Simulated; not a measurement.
The calculation used an electronic-structure code, DFT PBE, scalar-relativistic, plane waves, PAW. All cells share a 420 eV cutoff and Γ-centred k meshes spaced at most about 0.3 Å⁻¹ (about 0.25 or finer for metals, 2π included). No spin polarisation.

Each guess is relaxed in cell and atoms at zero pressure, on a coarse mesh first where it starts far from rest and then on a converged one. The steps can't lower the symmetry of the start, but it can rise. Energies are static (0 K, no zero-point motion).

Two unrelaxed guesses for LuHf4O:

A.

```
CELL_PARAMETERS angstrom
2.98448 0.00000 0.00000
0.00000 2.98448 0.00000
0.00000 0.00000 11.24644
ATOMIC_POSITIONS crystal
Lu 0.00000 0.00000 0.50000
Hf 0.50000 0.50000 0.36453
Hf 0.50000 0.50000 0.86434
Hf 0.50000 0.50000 0.13566
Hf 0.50000 0.50000 0.63547
O 0.00000 0.00000 0.00000
```

B.

```
CELL_PARAMETERS angstrom
4.09726 0.00000 0.00000
0.00000 4.09726 0.00000
0.00000 0.00000 5.80142
ATOMIC_POSITIONS crystal
Lu 0.50000 0.50000 0.50000
Hf 0.50000 0.00000 0.74581
Hf 0.00000 0.50000 0.25419
Hf 0.50000 0.00000 0.25419
Hf 0.00000 0.50000 0.74581
O 0.00000 0.00000 0.00000
```

Task: Where do they end, and which end is lower?

Result: A ends lower, by 211 meV/atom. A: P4/mmm at 16.7 Å³/atom → P4/mmm at 20.3 Å³/atom; B: P4/mmm at 16.2 Å³/atom → P4/mmm at 22.5 Å³/atom. Counting Hf or Lu atoms around O (for each partner element, those within 1.25 times its shortest distance or 1.15 times the sum of covalent radii, where it is the nearest in units of that sum or under 1.3), the end of A and the end of B both have O 8. End of A. Conventional cell: a = 3.012 Å, c = 13.453 Å. Lu has 4 Lu at 3.01 Å and 8 Hf at 3.24 Å; Hf on its first site has 5 Hf at 2.86–3.01 Å and 4 Lu at 3.24 Å; O is surrounded by 8 Hf at 2.56 Å and 4 O at 3.01 Å; 1 more site not described. End of B. Conventional cell: a = 4.069 Å, c = 8.165 Å. Around Lu lie 8 Hf at 3.34 Å and 4 Lu at 4.07 Å; around Hf lie 2 O at 2.49 Å, 5 Hf at 2.87–2.88 Å and 2 Lu at 3.34 Å; O is surrounded by 8 Hf at 2.49 Å.

Ends held by symmetry can be saddle points. Neither end is the lowest form computed: that has space group P-6m2 (No. 187) and lies 38 meV/atom below the better end. These runs have no spin–orbit coupling, which can matter for Hf. A magnetic state wasn't ruled out in cells without spin, among them P4/mmm at 20.3 Å³/atom, P4/mmm at 22.5 Å³/atom. Some types were kept out of the candidates beforehand, so the set may lack a known form.
